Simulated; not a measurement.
Theory: DFT PBE, scalar-relativistic, plane waves, PAW. All cells share a 420 eV cutoff and Γ-centred k meshes spaced at most about 0.3 Å⁻¹ (about 0.25 or finer for metals, 2π included). No spin polarisation.

These are static total energies at zero pressure.

Question: Order these relaxed structures of In₂SbAs by energy, lowest first, with the energy over the lowest of them.
A.

```xyz
4
Lattice="5.3343 0.0000 0.0000 -2.6671 4.6196 0.0000 0.0000 0.0000 5.9287" Properties=species:S:1:pos:R:3 pbc="T T T"
In    0.0000    3.0798    2.9644
In    0.0000    0.0000    0.0000
Sb    0.0000    0.0000    2.9644
As    2.6672    1.5399    2.9644
```

B.

```xyz
4
Lattice="-2.9933 2.9933 3.0952 2.9933 -2.9933 3.0952 2.9933 2.9933 -3.0952" Properties=species:S:1:pos:R:3 pbc="T T T"
In    2.9933    0.0000    2.0785
In    0.0000    2.9933    2.0785
Sb    0.0000    0.0000    1.7119
As    0.0000    0.0000    5.2509
```

Answer: B (0 meV/atom), A (381 meV/atom). Forms: B I4mm; A P-6m2. Counting As or Sb atoms around In (for each partner element, those within 1.25 times its shortest distance or 1.15 times the sum of covalent radii, where it is the nearest in units of that sum or under 1.3; a slash parts the counts of unlike sites): B has In 4; A has In 2/6. Both come from invented guesses. The lowest form computed isn't among them: it has Sb and As ordered on zinc blende sites, space group P-4m2 (No. 115), 33.0 Å³/atom and lies 213 meV/atom below the best shown. Even the lowest of the cells shown lies +0.05 eV/atom against the elements.

Spin–orbit coupling, which can matter for Sb, is left out. Cells relaxed within their symmetry can be saddle points. Some candidate types were left out of the draw beforehand, so a known form may be missing.
